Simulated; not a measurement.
Relaxed sheet of CF (a trial structure of the chair type):

```yaml
crystal:
  lattice:
    - [2.59830, 0.00000, 0.00000]
    - [-1.29915, 2.25019, 0.00000]
    - [0.00000, 0.00000, 32.00000]
  periodic: [true, true, false]
  atoms:
    - { symbol: C, position: [0.33333, 0.66667, 0.50769] }
    - { symbol: C, position: [0.66667, 0.33333, 0.49231] }
    - { symbol: F, position: [0.33333, 0.66667, 0.55055] }
    - { symbol: F, position: [0.66667, 0.33333, 0.44945] }
```

Method: DFT PBE+D3(BJ), scalar-relativistic, plane waves, PAW. Settings: cutoff 420 eV, Γ-centred mesh 12×12×1 on the computed 4-atom cell, Gaussian smearing of 0.02 eV; no spin polarisation. The sheet is isolated along c (Coulomb cut-off).

Atoms relax at each strain; stress is positive in compression. Unstrained: gap 3.20 eV, thickness 3.235 Å.

Q: How does it respond to biaxial strain of -4, -2, +2, +4, +7 %?

A:
| strain (%) | ΔE (meV/cell) | σxx (N/m) | σyy (N/m) | gap | thickness (Å) |
| --- | --- | --- | --- | --- | --- |
| -4 | 173.5 | 13.12 | 13.12 | 3.01 eV | 3.243 |
| -2 | 40.8 | 5.88 | 5.88 | 3.13 eV | 3.239 |
| +2 | 36.2 | -4.73 | -4.73 | 3.24 eV | 3.232 |
| +4 | 136.5 | -8.46 | -8.46 | 3.22 eV | 3.228 |
| +7 | 382.0 | -12.51 | -12.51 | 3.12 eV | 3.223 |

Wall time of the runs with 4 atoms in the input, where recorded: PBE+D3(BJ) cell relaxation, 9.1 s; PBE+D3(BJ) relaxation (5 runs), 13 to 23 s each. They ran on one thread (processor not recorded). This isn't a like-for-like benchmark. The program was a development build.
